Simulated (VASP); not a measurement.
Here is a VASP 6.6.1 calculation.

File INCAR:

```
SYSTEM = TiSi
PREC     = Normal         ! precision mode
ENCUT    = 520            ! plane-wave cutoff, eV
EDIFF    = 1E-4           ! SCF threshold, eV
ISMEAR   = 0              ! smearing method
SIGMA    = 0.15           ! smearing width, eV
LREAL    = .False.        ! projectors in reciprocal space
LASPH    = .True.         ! aspherical terms in the spheres
NELM     = 60             ! most SCF steps
ALGO     = Fast           ! electronic algorithm
ISIF     = 3              ! what is computed and relaxed
LWAVE    = .False.        ! write WAVECAR
LCHARG   = .False.        ! write CHGCAR
GGA      = PE             ! functional
IBRION   = 2              ! ionic algorithm
NSW      = 24             ! ionic steps
EDIFFG   = -0.08          ! ionic threshold
```

File KPOINTS:

```
Automatic mesh
0
Gamma
  7 7 4
  0 0 0
```

File POSCAR:

```
TiSi
1.0
    3.2819316400      0.0000000000      0.0000000000
   -1.6409658200      2.8422361800      0.0000000000
    0.0000000000      0.0000000000      5.5185922300
Ti Si
2 2
Direct
    0.0000000000      0.0000000000      0.0000000000
    0.0000000000      0.0000000000      0.5000000000
    0.3333333300      0.6666666700      0.2500000000
    0.6666666700      0.3333333300      0.7500000000
```

Potentials or basis: VASP PAW PBE potentials, release 64 (Ti_sv, Si).

Command:

```sh
$ cat potpaw_PBE.64/Ti_sv/POTCAR potpaw_PBE.64/Si/POTCAR > POTCAR
$ mpirun -np 1 vasp_std > vasp.out
```

(1) Estimate the band gap on the k mesh.

(2) What does it give for the relaxed volume?

(3) What does it give for the relaxed cell?

(4) What does it give for the space group after relaxing (to 0.05 Å)?

Results:

(1) none (metal or under the smearing width).

(2) 16.85 Å³/atom.

(3) a = 3.443 Å, b = 3.443 Å, c = 6.564 Å, α = 90.00°, β = 90.00°, γ = 120.00°.

(4) P6_3/mmc (No. 194).

Caveat: the volume moved by over 15 % at a fixed basis, so the end points are rough.

Timing: the PBE cell relaxation behind this (4 atoms in its input) took 5.2 min on one MPI rank of Intel Xeon 6975P-C (Granite Rapids). The host was shared with other jobs.
